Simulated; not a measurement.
A plane-wave DFT run (scalar-relativistic PAW potentials unless the input names others): input and command.

```yaml
crystal:
  lattice:
    - [3.2592604032, 0.0, 0.0]
    - [-1.6296302016, 2.7672571635, 0.0]
    - [0.0, 0.0, 34.0]
  atoms:
    - { symbol: Zr, position: [0.3273041074, 0.6546082148, 0.5434400584] }
    - { symbol: Zr, position: [0.6726958926, 0.3453917852, 0.4565599416] }
    - { symbol: C, position: [0.0, 0.0, 0.5] }
    - { symbol: O, position: [-0.0111491294, -0.0222982589, 0.5748595108] }
    - { symbol: O, position: [0.0111491294, 0.0222982589, 0.4251404892] }
  periodic: [true, true, false]
kpoints:
  mp_grid: { grid: [12, 12, 1] }
hamiltonian:
  xc: rpbe
  dispersion: d3bj
scf:
  occupations: { method: gaussian, width: 0.02 }
  mixing: { algorithm: msr1, beta: 0.1 }
output:
  forces: true
  eigenvalues: true
  stress: true
```

```bash
dft run input.yaml --threads 1 --pin off --max-ram 3072MiB --backend cpu --events-out ev --progress --plain --runs-dir out
```

Abridged log:
```
Basis set: ecut = 420 eV, 6081 PW (Γ), exchange–correlation on 48×48×480 points (8 copies of the dense FFT grid, shifted against one another)
Bands: 25, of which v1, the nominal top of the filled ones, is band 20 counted from 1 (19 counted from 0)
Symmetry: 4 space group operations
k-points: 43 of 144
SCF iter   1: F=—  HF=-9783.349576 eV  |F-HF|=—  |Δ(HF+E_count)|=         —  Δρ=5.71e-3  dr2=1.35e-1  ethr=1.77e-3  ⟨swp⟩=11.8  Hψ=7841  notcnv=0
SCF iter   2: F=—  HF=-9783.339673 eV  |F-HF|=—  |Δ(HF+E_count)|=   9.90e-3  Δρ=4.78e-3  dr2=7.88e-2  ethr=3.38e-4  ⟨swp⟩=2.0  Hψ=1582  notcnv=0  defer=25
SCF iter   3: F=—  HF=-9783.331425 eV  |F-HF|=—  |Δ(HF+E_count)|=   8.25e-3  Δρ=2.34e-3  dr2=1.03e-2  ethr=1.97e-4  ⟨swp⟩=3.0  Hψ=2009  notcnv=0  defer=36
SCF iter   4: F=—  HF=-9783.333217 eV  |F-HF|=—  |Δ(HF+E_count)|=   1.79e-3  Δρ=1.30e-3  dr2=6.06e-3  ethr=2.57e-5  ⟨swp⟩=3.6  Hψ=2542  notcnv=0  defer=43
SCF iter   5: F=—  HF=-9783.333881 eV  |F-HF|=—  |Δ(HF+E_count)|=   6.64e-4  Δρ=5.32e-4  dr2=1.31e-3  ethr=1.51e-5  ⟨swp⟩=2.7  Hψ=1790  notcnv=0  defer=43
SCF iter   6: F=—  HF=-9783.333621 eV  |F-HF|=—  |Δ(HF+E_count)|=   2.60e-4  Δρ=1.33e-4  dr2=5.85e-5  ethr=3.27e-6  ⟨swp⟩=2.8  Hψ=1765  notcnv=0  defer=43
SCF iter   7: F=—  HF=-9783.333491 eV  |F-HF|=—  |Δ(HF+E_count)|=   1.30e-4  Δρ=2.38e-5  dr2=1.17e-6  ethr=1.46e-7  ⟨swp⟩=3.3  Hψ=2406  notcnv=0  defer=43
SCF iter   8: F=-9783.333491 eV  HF=-9783.333491 eV  |F-HF|=2.04e-8  |Δ(HF+E_count)|=   1.12e-7  Δρ=4.34e-6  dr2=6.32e-8  ethr=2.50e-10  ⟨swp⟩=16.5  Hψ=8499  notcnv=0
SCF 1 converged in 8 iterations: F = -9783.333491 eV  dr2 = 6.32e-8
SCF converged after 8 iterations
Free energy (F): -9783.333491 eV
Harris-Foulkes:  -9783.333491 eV  (|F-HF|=2.04e-8)
Internal energy: -9783.333491 eV  (E = F + TS)
E sigma→0 (E₀):  -9783.333491 eV
Fermi energy:    -6.069941 eV
  E_disp       = -7.230113  (pairwise vdW)
--- Forces (eV/Å), atoms counted from 1 ---
  atom   1  Zr     0.00000000     0.01865212    -1.48670634
  atom   2  Zr     0.00000000    -0.01865212     1.48670634
  atom   3  C      0.00000000     0.00000000     0.00000000
  atom   4  O      0.00000000    -0.00747281     0.06911642
  atom   5  O      0.00000000     0.00747281    -0.06911642
--- 2D stress c σ (N/m, compression-positive) ---
      -15.690153       0.000000       0.000000
        0.000000     -13.495967       0.000000
        0.000000       0.000000       0.000000
  P = ½ c Tr σ = -14.5931 N/m
```

Apart from outputs, empty bands and the relaxation, which only the reference makes, the input differs from a reference run on usual settings in hamiltonian.xc: "pbe" → "rpbe"; scf.mixing.algorithm: not typed → "msr1"; scf.mixing.beta: not typed → 0.1; basis.ecutwfc: 420 → not typed. The reference, at the same geometry, ended its own course with largest force 0.005 eV/Å, gap on the mesh 0.44 eV. This run converged in 8 SCF iterations with a total energy on another zero, largest force 1.487 eV/Å, gap on the mesh 0.47 eV.

Timing: of two timed runs behind this (inputs of 5 atoms), the shorter took 20 s of wall time and the longer 1.9 min, on one thread (processor not recorded). Among them: PBE+D3(BJ) relaxation, 1.9 min. The program was a development build.
